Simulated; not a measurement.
Be2CdS3: rattling a relaxed structure

The cell was found from a structure generator's guess, not taken from experiment.

Theory: DFT PBE, scalar-relativistic, plane waves, PAW. Settings: cutoff 420 eV, Γ-centred mesh 8×8×10 on the computed 6-atom cell, Gaussian smearing of 0.02 eV; no spin polarisation.

The cell below (6 atoms, space group Cmmm (No. 65)) is relaxed within its symmetry.

```
Be Cd S
1.0
     2.72361   -5.15900    0.00000
     2.72361    5.15900    0.00000
     0.00000    0.00000    3.73735
Be Cd S
2 1 3
Direct
  0.36106 0.63894 0.50000
  0.63894 0.36106 0.50000
  0.00000 0.00000 0.00000
  0.50000 0.50000 0.00000
  0.16841 0.83159 0.50000
  0.83159 0.16841 0.50000
```

For the test a repeat of it with 12 atoms (edges 3.74, 5.83, 9.66 Å) was strained at random (σ = 1.5 % a component), the atoms were moved at random (σ = 0.10 Å), and all was relaxed again on a coarse 4×2×2 mesh (in the run’s order of axes) with 0.10 eV smearing, with no symmetry imposed.

Q: Is the structure stable against such a distortion?

A: It doesn't return. The energy falls by 384 meV/atom on that mesh, the volume changes by 11.0 %, and the end has space group P1 (No. 1) at a loose tolerance. Relaxed again on an 8×6×6 mesh with 0.02 eV smearing, the new structure lies 378 meV/atom below the first (mesh in the axes of the run's cell; the cell below is made exact in the group named). Space group P1 (No. 1), triclinic, a = 3.757 Å, b = 6.082 Å, c = 6.084 Å, α = 61.1°, β = 75.9°, γ = 75.1°. Around Be on its first site lie 3 S at 1.98–2.05 Å; Be on its second site is surrounded by 4 S at 2.05–2.25 Å; Cd is surrounded by 4 S at 2.48–2.62 Å; around S on its first site lie 1 Be at 2.05 Å, 2 Be at 2.24–2.25 Å and 1 Cd at 2.54 Å; 2 more sites not described.

```
Be Cd S
1.0
     3.75703    0.00000    0.00000
     1.56161    5.87833    0.00000
     1.47907    2.65137    5.27178
Be Cd S
2 1 3
Direct
  0.33253 0.42217 0.24598
  0.52361 0.70038 0.57322
  0.08465 0.09265 0.95547
  0.11756 0.50477 0.54660
  0.48553 0.07033 0.26514
  0.45612 0.70971 0.91359
```

Wall time of the runs, where recorded: PBE single point (12 atoms), 4.8 s; PBE cell relaxation (3 runs, 6 to 12 atoms), 76 s to 2 min each. They ran on one thread of Intel Xeon Platinum 8488C (Sapphire Rapids). Launch command: `dft run input.yaml --threads 1 --pin off --max-ram 2560MiB --backend cpu --events-out ev --progress --plain --runs-dir out`. This isn't a like-for-like benchmark. The hosts were shared, and the program was a development build.
